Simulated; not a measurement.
## Pressure against volume in ScAg

The cell was reached from a generator's guess, though it ends in a space group that the part of the Crystallography Open Database at hand lists for this formula.

The calculation used DFT PBE, scalar-relativistic, plane waves, PAW. Cutoff 420 eV, Γ-centred 14×14×14 mesh (2-atom cell), Gaussian smearing of 0.10 eV, no spin polarisation.

```
Sc Ag
1.0
     3.43791    0.00000    0.00000
     0.00000    3.43791    0.00000
     0.00000    0.00000    3.43791
Sc Ag
1 1
Direct
  0.00000 0.00000 0.00000
  0.50000 0.50000 0.50000
```

The cell was set to several volumes, with shape and atoms relaxed at each where symmetry leaves them free. Pressure is positive in compression, and energies count from the lowest row. No row has a gap on its mesh.

```tsv
row	V (Å³/atom)	P (GPa)	ΔE (meV/atom)
1	17.879	13.79	93.6
2	18.488	?	?
3	19.098	5.76	20.8
4	19.707	2.64	4.9
5	20.317	0.00	0.0
6	20.926	-2.24	4.4
7	21.536	-4.13	16.6
8	22.348	-6.19	43.0
```

Question: Find B = −V·ΔP/ΔV from rows 4 and 6 and from rows 1 and 3, and from the two its slope B′ and its value B0 at zero pressure.

Answer: Rows 4 and 6 give −(19.707 + 20.926)/2 × (-2.24 − (2.64))/(20.926 − 19.707) = 81.3 GPa at a mean pressure of 0.20 GPa. Rows 1 and 3 give −(17.879 + 19.098)/2 × (5.76 − (13.79))/(19.098 − 17.879) = 121.8 GPa at a mean pressure of 9.77 GPa. So B′ = (121.8 − 81.3)/(9.77 − (0.20)) = 4.23 and B0 = 81.3 − 4.23 × (0.20) = 80.5 GPa. A third-order Birch–Murnaghan fit to all the energies gives B0 = 81.0 GPa and B′ = 4.5.

Question: Estimate the pressure and energy of row 2.

Answer: From row 5, V0 = 20.317 × (1 + (0.00)/80.5) = 20.317 Å³/atom. Murnaghan's form P = (B0/B′)·[(V0/V)^B′ − 1] gives (80.5/4.23) × [(20.317/18.488)^4.23 − 1] = 9.33 GPa; the computed pressure is 9.45 GPa, so the estimate is off by -0.12 GPa. The work of compression from row 3, with the mean of the two pressures, gives ΔE = 20.8 + (9.33 + 5.76)/2 × (19.098 − 18.488)/160.2 × 1000 = 49.5 meV/atom (1 eV/Å³ = 160.2 GPa); the computed value is 49.6 meV/atom.

All volumes keep the k mesh of the relaxed cell. A structure relaxed within its symmetry needn't be a true minimum.

Wall-clock times with 2 atoms in the input, where recorded: PBE single point (7 runs), 2.3 to 3.2 s each; PBE cell relaxation (2 runs), 1.9 to 13 s each. They ran on one thread of Intel Xeon Platinum 8488C (Sapphire Rapids). Launch command: `dft run input.yaml --threads 1 --pin off --max-ram 2560MiB --backend cpu --events-out ev --progress --plain --runs-dir out`. Each time covers all that its run computed. The hosts were shared, and the program was a development build.
